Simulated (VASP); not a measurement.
A run of VASP 6.6.1 is set up as follows.

File POSCAR:

```
CaF2
1.0
    3.5855300000      0.0000000000      0.0000000000
   -1.7927700000      3.1051600000      0.0000000000
    0.0000000000      0.0000000000      4.3060900000
Ca F
1 2
Direct
    0.0000000000      0.0000000000      0.0000000000
    0.3333300000      0.6666700000      0.7766100000
    0.6666700000      0.3333300000      0.2233900000
```

Contents of INCAR.step1:

```
  PREC = Accurate
  ENCUT = 900
  EDIFF = 1E-7
  ISMEAR = -1
  SIGMA = 0.05
  LREAL = False
  LASPH = True
  NELM = 100
  ALGO = Normal
  ISIF = 2
  LWAVE = False
  LCHARG = True
  GGA = PE
```

Contents of KPOINTS.step1:

```
regular mesh
0
Gamma
  9 9 6
```

File INCAR.step2:

```
  PREC = Accurate
  ENCUT = 900
  EDIFF = 1E-7
  ISMEAR = 0
  SIGMA = 0.05
  LREAL = False
  LASPH = True
  NELM = 100
  ALGO = Normal
  ISIF = 2
  LWAVE = False
  LCHARG = False
  GGA = PE
  ICHARG = 11
```

Contents of KPOINTS.step2:

```
path GMKGALHA,LM,KH
20
line-mode
reciprocal
 0.0000000000  0.0000000000  0.0000000000  G
 0.5000000000  0.0000000000  0.0000000000  M

 0.5000000000  0.0000000000  0.0000000000  M
 0.3333333333  0.3333333333  0.0000000000  K

 0.3333333333  0.3333333333  0.0000000000  K
 0.0000000000  0.0000000000  0.0000000000  G

 0.0000000000  0.0000000000  0.0000000000  G
 0.0000000000  0.0000000000  0.5000000000  A

 0.0000000000  0.0000000000  0.5000000000  A
 0.5000000000  0.0000000000  0.5000000000  L

 0.5000000000  0.0000000000  0.5000000000  L
 0.3333333333  0.3333333333  0.5000000000  H

 0.3333333333  0.3333333333  0.5000000000  H
 0.0000000000  0.0000000000  0.5000000000  A

 0.5000000000  0.0000000000  0.5000000000  L
 0.5000000000  0.0000000000  0.0000000000  M

 0.3333333333  0.3333333333  0.0000000000  K
 0.3333333333  0.3333333333  0.5000000000  H
```

Potentials or basis: VASP PAW PBE potentials, release 54 (Ca_pv, F).

Launch:

```console
$ cat potpaw_PBE.54/Ca_pv/POTCAR potpaw_PBE.54/F/POTCAR > POTCAR
$ cp INCAR.step1 INCAR
$ cp KPOINTS.step1 KPOINTS
$ mpirun -np 1 vasp_std > vasp.out
$ cp INCAR.step2 INCAR
$ cp KPOINTS.step2 KPOINTS
$ mpirun -np 1 vasp_std > vasp.out
```

(1) Predict the band gap on the k mesh.

(2) What does it give for the band gap along the path?

Answers

(1) 6.57 eV, direct.

(2) 6.57 eV, direct.

Caveat: the log is that of the step along the path at fixed density, whose energy, stress, charges and moments have no meaning.

Run time: the PBE band structure behind this (3 atoms in its input) took 11 min of wall time on one MPI rank of AMD EPYC 7571. The host was shared, so the time is rough.
